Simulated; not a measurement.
A relaxation computed with an electronic-structure code, from input to last step.

```yaml
crystal:
  lattice:
    - [3.8399841117, 0.0, 0.0]
    - [-1.9199920558, 3.3255237908, 0.0]
    - [0.0, 0.0, 4.8394335949]
  atoms:
    - { symbol: Tl, position: [0.0, 0.0, 0.5] }
    - { symbol: B, position: [0.0, 0.0, 0.0] }
    - { symbol: Ir, position: [0.3333333333, 0.6666666667, 0.0] }
    - { symbol: Ir, position: [0.6666666667, 0.3333333333, 0.0] }
basis:
  ecutwfc: 420
kpoints:
  mp_grid: { grid: [6, 6, 4] }
hamiltonian:
  xc: pbe
scf:
  occupations: { method: gaussian, width: 0.1 }
  lower_state_search: "off"
output:
  forces: true
  stress: true
  eigenvalues: true
relax:
  adjacent_minimum: "off"
  f_tol: 0.04
  max_steps: 70
  cell: { stress_tol: 0.4 }
```

```bash
dft run input.yaml --threads 1 --pin off --max-ram 2560MiB --backend cpu --events-out ev --progress --plain --runs-dir out
```

These are results of an electronic-structure code, DFT PBE, scalar-relativistic, plane waves, PAW, not measurements.

Of 10 frames 10 are shown, positions in Å and forces in eV/Å; the SCF threshold varies from step to step. Steps run on the plane waves of an earlier cell, with a Pulay correction in the pressure. The basis is chosen afresh for the last frame, the zero of the energies, and at times for earlier ones too; energy and pressure can step there, also at an unchanged geometry. Here that happened at step 6 (-10 meV/atom, 0.9 GPa); frames between the last choice of the basis and such a step carry an error that grows, as the cell changes, to that size.

```xyz
4
Lattice="3.8400 0.0000 0.0000 -1.9200 3.3255 0.0000 0.0000 0.0000 4.8394" Properties=species:S:1:pos:R:3:forces:R:3 pbc="T T T" step=1 free_energy_over_end_meV_per_atom=750.87 pressure_GPa=64.09
Tl    0.0000    0.0000    2.4197    0.0000    0.0000    0.0000
B     0.0000    0.0000    0.0000    0.0000    0.0000    0.0000
Ir    0.0000    2.2170    0.0000    0.0000    0.0000    0.0000
Ir    1.9200    1.1085    0.0000    0.0000    0.0000    0.0000
4
Lattice="4.0271 0.0000 0.0000 -2.0136 3.4876 0.0000 0.0000 0.0000 4.9422" Properties=species:S:1:pos:R:3:forces:R:3 pbc="T T T" step=2 free_energy_over_end_meV_per_atom=188.54 pressure_GPa=23.89
Tl    0.0000    0.0000    2.4711    0.0000    0.0000    0.0000
B     0.0000    0.0000    0.0000    0.0000    0.0000    0.0000
Ir    0.0000    2.3251    0.0000    0.0000    0.0000    0.0000
Ir    2.0136    1.1625    0.0000    0.0000    0.0000    0.0000
4
Lattice="4.1245 0.0000 0.0000 -2.0623 3.5719 0.0000 0.0000 0.0000 5.1785" Properties=species:S:1:pos:R:3:forces:R:3 pbc="T T T" step=3 free_energy_over_end_meV_per_atom=42.26 pressure_GPa=7.29
Tl    0.0000    0.0000    2.5892    0.0000    0.0000    0.0000
B     0.0000    0.0000    0.0000    0.0000    0.0000    0.0000
Ir    0.0000    2.3813    0.0000    0.0000    0.0000    0.0000
Ir    2.0623    1.1906    0.0000    0.0000    0.0000    0.0000
4
Lattice="4.1642 0.0000 0.0000 -2.0821 3.6063 0.0000 0.0000 0.0000 5.3754" Properties=species:S:1:pos:R:3:forces:R:3 pbc="T T T" step=4 free_energy_over_end_meV_per_atom=15.82 pressure_GPa=1.04
Tl    0.0000    0.0000    2.6877    0.0000    0.0000    0.0000
B     0.0000    0.0000    0.0000    0.0000    0.0000    0.0000
Ir    0.0000    2.4042    0.0000    0.0000    0.0000    0.0000
Ir    2.0821    1.2021    0.0000    0.0000    0.0000    0.0000
4
Lattice="4.1684 0.0000 0.0000 -2.0842 3.6099 0.0000 0.0000 0.0000 5.4507" Properties=species:S:1:pos:R:3:forces:R:3 pbc="T T T" step=5 free_energy_over_end_meV_per_atom=14.32 pressure_GPa=-0.11
Tl    0.0000    0.0000    2.7254    0.0000    0.0000    0.0000
B     0.0000    0.0000    0.0000    0.0000    0.0000    0.0000
Ir    0.0000    2.4066    0.0000    0.0000    0.0000    0.0000
Ir    2.0842    1.2033    0.0000    0.0000    0.0000    0.0000
4
Lattice="4.1684 0.0000 0.0000 -2.0842 3.6099 0.0000 0.0000 0.0000 5.4507" Properties=species:S:1:pos:R:3:forces:R:3 pbc="T T T" step=6 free_energy_over_end_meV_per_atom=4.27 pressure_GPa=0.80
Tl    0.0000    0.0000    2.7254    0.0000    0.0000    0.0000
B     0.0000    0.0000    0.0000    0.0000    0.0000    0.0000
Ir    0.0000    2.4066    0.0000    0.0000    0.0000    0.0000
Ir    2.0842    1.2033    0.0000    0.0000    0.0000    0.0000
4
Lattice="4.1682 0.0000 0.0000 -2.0841 3.6098 0.0000 0.0000 0.0000 5.5437" Properties=species:S:1:pos:R:3:forces:R:3 pbc="T T T" step=7 free_energy_over_end_meV_per_atom=1.55 pressure_GPa=0.23
Tl    0.0000    0.0000    2.7718    0.0000    0.0000    0.0000
B     0.0000    0.0000    0.0000    0.0000    0.0000    0.0000
Ir    0.0000    2.4065    0.0000    0.0000    0.0000    0.0000
Ir    2.0841    1.2033    0.0000    0.0000    0.0000    0.0000
4
Lattice="4.1611 0.0000 0.0000 -2.0805 3.6036 0.0000 0.0000 0.0000 5.6986" Properties=species:S:1:pos:R:3:forces:R:3 pbc="T T T" step=8 free_energy_over_end_meV_per_atom=0.61 pressure_GPa=-0.07
Tl    0.0000    0.0000    2.8493    0.0000    0.0000    0.0000
B     0.0000    0.0000    0.0000    0.0000    0.0000    0.0000
Ir    0.0000    2.4024    0.0000    0.0000    0.0000    0.0000
Ir    2.0805    1.2012    0.0000    0.0000    0.0000    0.0000
4
Lattice="4.1636 0.0000 0.0000 -2.0818 3.6057 0.0000 0.0000 0.0000 5.6505" Properties=species:S:1:pos:R:3:forces:R:3 pbc="T T T" step=9 free_energy_over_end_meV_per_atom=0.29 pressure_GPa=-0.01
Tl    0.0000    0.0000    2.8253    0.0000    0.0000    0.0000
B     0.0000    0.0000    0.0000    0.0000    0.0000    0.0000
Ir    0.0000    2.4038    0.0000    0.0000    0.0000    0.0000
Ir    2.0818    1.2019    0.0000    0.0000    0.0000    0.0000
4
Lattice="4.1636 0.0000 0.0000 -2.0818 3.6057 0.0000 0.0000 0.0000 5.6505" Properties=species:S:1:pos:R:3:forces:R:3 pbc="T T T" step=10 free_energy_over_end_meV_per_atom=0.00 pressure_GPa=-0.02
Tl    0.0000    0.0000    2.8253    0.0000    0.0000    0.0000
B     0.0000    0.0000    0.0000    0.0000    0.0000    0.0000
Ir    0.0000    2.4038    0.0000    0.0000    0.0000    0.0000
Ir    2.0818    1.2019    0.0000    0.0000    0.0000    0.0000
```

The start puts this composition into another compound's structure type, which needn't suit it. The cell swells from 15.4 to 21.2 Å³ an atom, so the end can be far from any stable crystal. At the end the space group is P6/mmm (tolerance 0.05 Å).

Time: 33 s on 1 thread of Intel(R) Xeon(R) Processor @ 2.70GHz (shared host), peak memory 0.41 GiB.

The k mesh is coarse. Spin–orbit coupling is left out, which can shift energies with elements as heavy as these.